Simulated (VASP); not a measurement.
Wanted: the native input for a VASP 6.6.1 run.

| Quantity | Value |
| --- | --- |
| Task | relaxation of the atoms |
| Functional | PBE |
| Potentials or basis | VASP PAW PBE potentials, release 64 (Nb_sv, N) |
| Cutoff | 520 eV |
| k mesh | 12 × 12 × 1 |
| Occupations | methfessel-paxton, width 0.1 eV |
| Spin | no spin polarisation |
| Dipole correction | yes |
| Further INCAR settings | ALGO = Fast; EDIFF = 1e-06; IBRION = 2; EDIFFG = -0.01; NSW = 90 |

The structure of NbN lies in POSCAR:

```
NbN
1.0
    3.1041988000      0.0000000000      0.0000000000
    0.0000000000      3.1041988000      0.0000000000
    0.0000000000      0.0000000000     20.5850000000
Nb N
4 4
Direct
    0.0000000000      0.0000000000      0.3400534400
    0.5000000000      0.5000000000      0.4466844800
    1.0000000000      1.0000000000      0.5533155200
    0.5000000000      0.5000000000      0.6599465600
    0.5000000000      0.5000000000      0.3400534400
    0.0000000000      1.0000000000      0.4466844800
    0.5000000000      0.5000000000      0.5533155200
    0.0000000000      1.0000000000      0.6599465600
```

The cell was built by a generator and needn't be a form met in nature.

One way to write it, as run:

INCAR

```
PREC = Accurate
ENCUT = 520
EDIFF = 1E-6
ISMEAR = 1
SIGMA = 0.1
LREAL = F
LASPH = T
NELM = 120
ALGO = Fast
ISIF = 2
LWAVE = F
LCHARG = F
LDIPOL = T
IDIPOL = 3
DIPOL = 0.5 0.5 0.500
GGA = PE
IBRION = 2
NSW = 90
EDIFFG = -0.01
KPAR = 2
```

KPOINTS

```
regular mesh
0
Gamma
  12 12 1
```

Potentials or basis: VASP PAW PBE potentials, release 64 (Nb_sv, N).

Command:

```sh
$ cat potpaw_PBE.64/Nb_sv/POTCAR potpaw_PBE.64/N/POTCAR > POTCAR
$ mpirun -np 2 vasp_std > vasp.out
```

It gave:

```yaml
Energy_gained_by_relaxing: 101.7 meV/atom
Ionic_steps: 18
Largest_force_after_relaxing: 0.007 eV/Å
Band_gap_on_the_k_mesh: none (metal or under the smearing width)
```

Run time: 25 min on 2 MPI ranks on Intel(R) Xeon(R) 6975P-C (Granite Rapids), on a shared host, peak memory 0.43 GiB a rank.
